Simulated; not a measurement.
# MoSe2 (P-3m1): a series of runs

One crystal, MoSe2, is run at these levels: LDA+U, PBE+U; tasks: single point.

Program: an electronic-structure code. These are calculated values, not measurements. Logs are shortened: lines on timing, memory, paths and dates and some standing lists are left out, and cuts for length are marked.

**1. The structure**

It takes space group P-3m1 (No. 164, trigonal). Conventional cell: a = 3.749 Å, b = 3.749 Å, c = 6.048 Å, α = 90.00°, β = 90.00°, γ = 120.00°. Mo (site symmetry -3m) has 6 Se at 2.65 Å as nearest neighbours. Around Se (site symmetry 3m) lie 3 Mo at 2.65 Å.

Measurements of this composition are mostly on another form, of space group No. 194.

**2. Single point, LDA+U, non-collinear spin, random start, spin-orbit coupling**

input.yaml

```yaml
crystal:
  lattice:
    - [3.74927199, 0.0, 0.0]
    - [-1.874636, 3.24696479, 0.0]
    - [0.0, 0.0, 6.04835388]
  atoms:
    - { symbol: Mo, position: [0.0, 0.0, 0.0], spin: 0.29, spin_axis: [-0.002, 0.258, -0.132] }
    - { symbol: Se, position: [0.3333333333, 0.6666666667, 0.252] }
    - { symbol: Se, position: [0.6666666667, 0.3333333333, 0.748] }
hamiltonian:
  xc: lda
  pseudopotentials: { kind: paw_fr }
  hubbard: { sites: [{ species: Mo, l: d, u_eff: 5.0 }] }
magnetization:
  noncollinear: true
  spin_orbit: true
kpoints:
  mp_grid: { grid: [6, 6, 3] }
scf:
  occupations: { method: gaussian, width: 0.05 }
output:
  forces: true
  stress: true
  eigenvalues: true
```

Potentials or basis: built-in PAW.

Launch:

```bash
$ dft run input.yaml --threads 2 --pin off --max-ram 5632MiB --backend cpu --events-out ev --progress --plain --runs-dir out
```

What it wrote:

```text
Warning: output.stress: scf.convergence.dr2_threshold = 1e-7 eV (the SCF's general default) is looser than the 3e-10 eV advised for a printed stress (1e-10 eV for each atom of the cell: 3). What an SCF threshold leaves in a stress goes as its square root, and in the free energy as the threshold itself, and one threshold admits the most on a small cell: of the crystals measured, under no hybrid functional and no lock of the moments, on runs that ended without the residual-converged pass, on stresses that held no estimate of that error, the worst erred by over 100 MPa in a component at 1e-7 eV an atom and by under 5 at 1e-10. Set scf.convergence.dr2_threshold to 3e-10 eV or tighter. The threshold is an SCF's pass mark: one that does not reach it within its budget of iterations ends unconverged, or closes short of it on a stop that the run arms, and scf.convergence.dr2_threshold's page says what that costs each kind of run
Warning: RAYON_NUM_THREADS=2 ignored (pool sized by the plan → 2); use --threads N
Mo: projections on atomic orbitals take those of the free atom [Ar 3d10] 4s2 4p6 4d5 5s1, of charge +0.00 (hamiltonian.pseudopotentials.projection_atoms); the dataset's partial waves leave at most 3.4e-8 of an orbital's norm unspanned inside its sphere
Se: projections on atomic orbitals take those of the free atom [Ar] 3d10 4s2 4p4, of charge +0.00 (hamiltonian.pseudopotentials.projection_atoms); the dataset's partial waves leave at most 1.8e-9 of an orbital's norm unspanned inside its sphere
Engine: dft, aarch64-unknown-linux-gnu
Pseudopotentials: kind: paw_fr
Pseudopotential: Mo, paw_fr, valence charge 14, recommended cutoff 420 eV (normal), Mo.paw#standard-fr
Pseudopotential: Se, paw_fr, valence charge 16, recommended cutoff 420 eV (normal), Se.paw#standard-fr
Functional definition: SPW92
  exchange = slater_x
  correlation = pw_c
Crystal: 3 atoms, lattice volume = 73.631 Å³
Basis set: ecut = 420 eV, 1437 PW (Γ)
Bands: 56, of which v1, the nominal top of the filled ones, is band 46 counted from 1 (45 counted from 0)
Symmetry: 2 space group operations
Magnetic group: BNS 2.4 (UNI 4), of the structure as read, at distance tolerance 4.2e-5 Å
k-points: 56 of 108
Projection manifold: j_resolved (fully-relativistic pseudo-atomic orbitals)
Non-local potential: Mo, projectors of the file, l = 0: 3, l = 1: 4, l = 2: 4, l = 3: 2
Non-local potential: Se, projectors of the file, l = 0: 2, l = 1: 4, l = 2: 6, l = 3: 2
PAW form: soft (Blöchl's): semilocal exchange-correlation on the pseudo side does not see the compensation charge
PAW frozen core: Mo, regenerated for the run's functional, and the local potential with it (the file was generated under x = pbe(κ = 0.804, μ = 0.2195149727645171), c = pbe(β = 0.06672455060314922))
[... 58 lines left out ...]
  E_kinetic    = 675.804417
  E_local      = -6331.212420  (includes V_loc(G=0)·N_el)
  E_nonlocal   = -1027.016185
  E_hartree    = 2935.167081
  E_xc         = -386.662265
  E_vxc        = -421.905923  (∫ρ·V_xc dr)
  E_hubbard    = 3.374858  (on-site DFT+U / exact-exchange correction)
  E_vhub       = -5.441875  (the Hubbard potential's part of the band-sum identity)
  E_paw        = -6746.532018  (= ΣΔE_a)
  E_vpaw       = 277.089457  (= ΣTr[D̂ρ^β])
  E_aug_tail   = -0.001191  (compensation charges beyond the density's cutoff)
  E_ewald      = -4734.622536
  E_core_change = 4.922766  (= ΣΔE_core)
  E_smearing   = -0.001868  (= −TS)
  E_closure    = 0.000000  (closes the sum)
  Σ components = -15606.779360   (vs F -15606.779360, Δ=0.00e0)
--- Hubbard shell moments (per corrected site; Tr N, ν in electrons; μ in μ_B) ---
  shell 0: Tr N=4.8766  μ_S=(-0.0018, -0.0012, -2.9683)  μ_L=(+0.0000, +0.0000, +0.0392)  μ=(-0.0018, -0.0012, -2.9292)  ν=0.0706 along (-0.001, -0.000, -1.000)
--- Forces (eV/Å), atoms counted from 1 ---
  atom   1  Mo     0.00000000     0.00000000     0.00000000
  atom   2  Se    -0.00000145     0.00000118    -0.33095451
  atom   3  Se     0.00000145    -0.00000118     0.33095451
  max |Σ_I F_I| component: 0.00e0 eV/Å
--- Stress (GPa, compression-positive) ---
       -4.811447       0.000014      -0.000008
        0.000014      -4.811490      -0.000004
       -0.000010      -0.000013      -6.114889
  P = ⅓ Tr σ = -5.2459 GPa (-52.459 kbar)
--- Band table (eV; the first three rows and the last of 56) ---
  k-point 0: bands = ["-52.5777", "-50.9740", "-39.1866", "-39.1863", "-39.1691", "-39.1688", "-39.1583", "-39.1580", "-39.1524", "-39.1523", "-38.3023", "-38.3018", "-38.2838", "-38.2836", "-38.2693", "-38.2691", "-38.2594", "-38.2590", "-38.2535", "-38.2531", "-38.2440", "-38.2439", "-28.1212", "-27.6630", "-25.9553", "-25.1068", "-24.6560", "-24.2238", "-4.7867", "-4.6613", "-3.5304", "-3.3107", "2.8561", "4.2243", "4.5661", "4.7595", "6.2508", "6.3363", "6.3692", "6.5622", "7.1524", "8.4395", "8.5402", "8.8783", "9.0514", "9.0655", "9.1474", "11.3265", "11.3915", "11.6597", "11.7439", "11.8632", "12.9072", "12.9310", "13.2877", "13.5449"]
  k-point 1: bands = ["-52.5781", "-50.9737", "-39.1866", "-39.1863", "-39.1691", "-39.1689", "-39.1582", "-39.1580", "-39.1524", "-39.1523", "-38.3023", "-38.3018", "-38.2838", "-38.2836", "-38.2693", "-38.2691", "-38.2593", "-38.2591", "-38.2534", "-38.2532", "-38.2440", "-38.2439", "-28.1212", "-27.6630", "-25.9553", "-25.1068", "-24.6560", "-24.2238", "-4.5789", "-4.4607", "-3.8336", "-3.6261", "3.3933", "4.5826", "4.7472", "5.1004", "6.2418", "6.3730", "6.3890", "6.5992", "6.8407", "7.2797", "8.1754", "8.4597", "8.6030", "8.7212", "8.9118", "11.3395", "11.3995", "11.8705", "11.9613", "12.1459", "13.1473", "13.2032", "14.0447", "14.3682"]
  k-point 2: bands = ["-52.5763", "-50.9735", "-39.1864", "-39.1863", "-39.1691", "-39.1688", "-39.1583", "-39.1579", "-39.1523", "-39.1522", "-38.3021", "-38.3017", "-38.2838", "-38.2835", "-38.2693", "-38.2690", "-38.2593", "-38.2589", "-38.2536", "-38.2530", "-38.2438", "-38.2438", "-28.1286", "-27.6636", "-25.9669", "-25.1129", "-24.6542", "-24.2359", "-4.5569", "-4.4196", "-3.4905", "-3.3174", "3.2323", "4.3174", "4.5578", "5.0005", "5.9288", "6.0089", "6.0640", "6.4640", "6.8649", "7.1612", "8.1683", "8.2632", "8.5868", "8.8067", "8.9232", "11.2656", "11.3045", "11.7201", "11.9596", "11.9865", "12.6692", "12.7981", "14.6632", "14.9122"]
  k-point 55: bands = ["-52.5748", "-50.9693", "-39.1863", "-39.1860", "-39.1690", "-39.1687", "-39.1582", "-39.1579", "-39.1521", "-39.1519", "-38.3017", "-38.3014", "-38.2840", "-38.2834", "-38.2692", "-38.2688", "-38.2590", "-38.2589", "-38.2535", "-38.2530", "-38.2434", "-38.2434", "-28.1499", "-27.6656", "-26.0004", "-25.1318", "-24.6491", "-24.2726", "-3.6442", "-3.6048", "-3.4578", "-3.2535", "2.9003", "4.2400", "4.5708", "4.9828", "5.1387", "5.2137", "6.3174", "6.4217", "6.6136", "6.8278", "7.3496", "7.3919", "7.5438", "7.6889", "7.8106", "10.7970", "11.6921", "12.0884", "12.3352", "12.7672", "13.2889", "13.5774", "13.6058", "13.9277"]
Occupation matrices written to <dir>
```

Run time: 2 min. Hardware: 2 threads of Arm Neoverse V2, shared host; peak memory 0.99 GiB.

Results:

- Free energy: -15606.7794 eV
- Pressure: -5.2 GPa
- Largest force: 0.331 eV/Å
- Band gap on the k mesh: none (metal or under the smearing width)

Forces in eV/Å, atoms in the order of the input:
```
Mo   0.000  0.000  0.000
Se   0.000  0.000 -0.331
Se   0.000  0.000  0.331
```

Stress tensor (GPa, compression positive):
```
-4.81  0.00  0.00
 0.00 -4.81  0.00
 0.00  0.00 -6.11
```

Caveat: moments are unreliable in this version under spin-orbit coupling with a hybrid or U, so they aren't listed; the magnetic or orbital state may not be the lowest; the PAW data sets come from PBE, with cores solved anew for the run's functional, which leaves a small shift of forces and pressure; the thresholds are loose for stress.

[end of part 1 of 2]
